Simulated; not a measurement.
Method: DFT PBE, scalar-relativistic, plane waves, PAW. All cells share a 420 eV cutoff and Γ-centred k meshes spaced at most about 0.3 Å⁻¹ (about 0.25 or finer for metals, 2π included). No spin polarisation in the final relaxations.

Each of these unrelaxed guesses is relaxed in cell and atoms within its symmetry. A guess keeps its type if space group and coordination stay and the shape of the cell changes little (axis ratios within about 15 %, angles within 6°); the volume may change.

1. Ga5As3P2

```
Ga P As
1.0
    -1.93343    1.93343   13.67142
     1.93343   -1.93343   13.67142
     1.93343    1.93343  -13.67142
Ga P As
5 2 3
Cartesian
  0.0000 0.0000 16.4057
  0.0000 0.0000 0.0000
  0.0000 0.0000 10.9371
  0.0000 0.0000 21.8743
  0.0000 0.0000 5.4686
  1.9334 0.0000 9.5700
  1.9334 0.0000 4.1014
  0.0000 1.9334 12.3043
  0.0000 1.9334 6.8357
  0.0000 1.9334 1.3671
```

2. Ti3Si2

```
Ti Si
1.0
     3.66670    0.00000    0.00000
    -1.83335    3.17546    0.00000
     0.00000    0.00000    5.73877
Ti Si
3 2
Cartesian
  0.4583 0.7939 0.0000
  2.7500 0.0000 0.0000
  -1.3750 2.3816 0.0000
  0.0000 2.1170 1.4347
  1.8334 1.0585 4.3041
```

3. Cd3HgTe4

```
Cd Hg Te
1.0
    -3.09554    3.09554    6.19108
     3.09554   -3.09554    6.19108
     3.09554    3.09554   -6.19108
Cd Hg Te
3 1 4
Direct
  0.75000 0.25000 0.50000
  0.25000 0.75000 0.50000
  0.00000 0.00000 0.00000
  0.50000 0.50000 0.00000
  0.12500 0.62500 0.00000
  0.87500 0.87500 0.50000
  0.62500 0.12500 0.00000
  0.37500 0.37500 0.50000
```

4. Ti3Si2

```
Ti Si
1.0
     4.01682    0.00000    0.00000
    -2.00841    3.47867    0.00000
     0.00000    0.00000    4.93251
Ti Si
3 2
Direct
  0.00000 0.00000 0.74540
  0.00000 0.00000 0.25460
  0.66667 0.33333 0.00000
  0.66667 0.33333 0.50000
  0.33333 0.66667 0.00000
```

Problem. Which keep their type?

Solution. Guesses 1, 3 and 4 keep their type.

```
guess  kept  start group  end group  V start (Å³/atom)  V end  b/a and c/a, end over start  nearest neighbours start  nearest neighbours end
    1   yes        I-4m2      I-4m2               20.4   22.5                   1.00, 1.00           As 4, Ga 4, P 4         As 4, Ga 4, P 4
    2    no         P321      P-62m               13.4   17.9                            -                Si 3, Ti 2             Si 9, Ti 10
    3   yes        I-42m      I-42m               29.7   36.4                   1.00, 1.00          Cd 4, Hg 4, Te 4        Cd 4, Hg 4, Te 4
    4   yes        P-6m2      P-6m2               13.8   17.5                   1.00, 1.03             Si 8/9, Ti 11           Si 8/9, Ti 11
```

Neighbours count within 15 % of an atom's shortest distance; end groups are read at 0.02 Å (0.05 Å in metals).

These runs have no spin–orbit coupling, which can matter for Hg and Te. A magnetic state wasn't ruled out in cells without spin, among them Ti3Si2 P-6m2. Cells relaxed within their symmetry can be saddle points.

In counts of neighbours, a slash parts the counts of unlike sites.

Run times: 4 of the runs behind this (PBE cell relaxation; inputs of 5 to 10 atoms) took 3.2 to 11 min of wall time each, on 1 to 4 threads of Intel Xeon at 2.5 GHz (Skylake/Cascade Lake). Launch command of the longest: `dft run input.yaml --threads 1 --pin off --max-ram 2560MiB --backend cpu --events-out ev --progress --plain --runs-dir out`. The hosts were shared with other jobs. The program was a development build.
